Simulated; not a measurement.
Structure search: one BP2 candidate

Level of theory: DFT PBE, scalar-relativistic, plane waves, PAW. Cutoff 420 eV, Gaussian smearing, Γ-centred meshes. Cell and atoms relax first on a coarse mesh, the cell is then made exact in the group found at 0.06 to 0.08 Å, and last on a converged mesh; the steps can't lower the symmetry of their start. No spin polarisation.

The guess for BP2 was proposed by analogy with related compounds (P-3m1, No. 164). Its size is a guess.

```yaml
crystal:
  lattice:
    - [3.22000, 0.00000, 0.00000]
    - [-1.61000, 2.78860, 0.00000]
    - [0.00000, 0.00000, 9.80000]
  atoms:
    - { symbol: B, position: [0.66667, 0.33333, 0.74000] }
    - { symbol: B, position: [0.33333, 0.66667, 0.26000] }
    - { symbol: P, position: [0.66667, 0.33333, 0.93900] }
    - { symbol: P, position: [0.00000, 0.00000, 0.67300] }
    - { symbol: P, position: [0.33333, 0.66667, 0.06100] }
    - { symbol: P, position: [0.00000, 0.00000, 0.32700] }
```

The zero of energy is the elements' standard structures at the same level; no fitted shifts are applied. The references include black phosphorus.

Task: Which structure results?

Result: The symmetry stays P-3m1 (No. 164). The volume per atom grows by 0.6 %, from 14.7 to 14.7 Å³. The shortest distance goes from 1.95 Å (B–P) to 1.98 Å (B–P). Conventional cell: a = 3.281 Å, c = 9.493 Å. Around B lie 4 P at 1.98 Å; around P on its first site lie 1 B at 1.98 Å and 3 P at 2.22 Å; around P on its second site lie 3 B at 1.98 Å.

```cif
data_structure
_symmetry_space_group_name_H-M 'P-3m1'
_symmetry_Int_Tables_number 164
_cell_length_a 3.2807
_cell_length_b 3.2807
_cell_length_c 9.4934
_cell_angle_alpha 90.000
_cell_angle_beta 90.000
_cell_angle_gamma 120.000
_cell_volume 88.49
loop_
_atom_site_label
_atom_site_type_symbol
_atom_site_symmetry_multiplicity
_atom_site_Wyckoff_symbol
_atom_site_fract_x
_atom_site_fract_y
_atom_site_fract_z
_atom_site_occupancy
B1 B 2 d 0.66667 0.33333 0.73016 1
P1 P 2 d 0.66667 0.33333 0.93908 1
P2 P 2 c 0.00000 0.00000 0.66994 1
```

Task: How does it come out in energy, and is it a metal?

Result:

- Formation energy: +0.04 eV/atom
- Gap on the 12×12×4 mesh of the 6-atom cell: 0 eV (a metal)

It can't be a ground state, since the elements alone are lower.

The last run used Gaussian smearing of 0.10 eV. No dispersion correction is applied, so the spacing and binding between layers, chains or molecules are poorly described. The reference form of P is held partly by dispersion forces, which this level lacks. Symmetry constrained the relaxation, so the result can be a saddle point. Another cell of the same search, in P3m1, lies 153 meV/atom lower, so this cell isn't the stable form at this level.

Cost: 3 of the runs behind this (PBE cell relaxation; inputs of 6 atoms) took 13 to 58 s of wall time each, on one thread of Intel Xeon at 2.7 GHz. Launch command: `dft run input.yaml --threads 1 --pin off --max-ram 2560MiB --backend cpu --events-out ev --progress --plain --runs-dir out`. The hosts were shared, so the times are rough. The program was a development build.
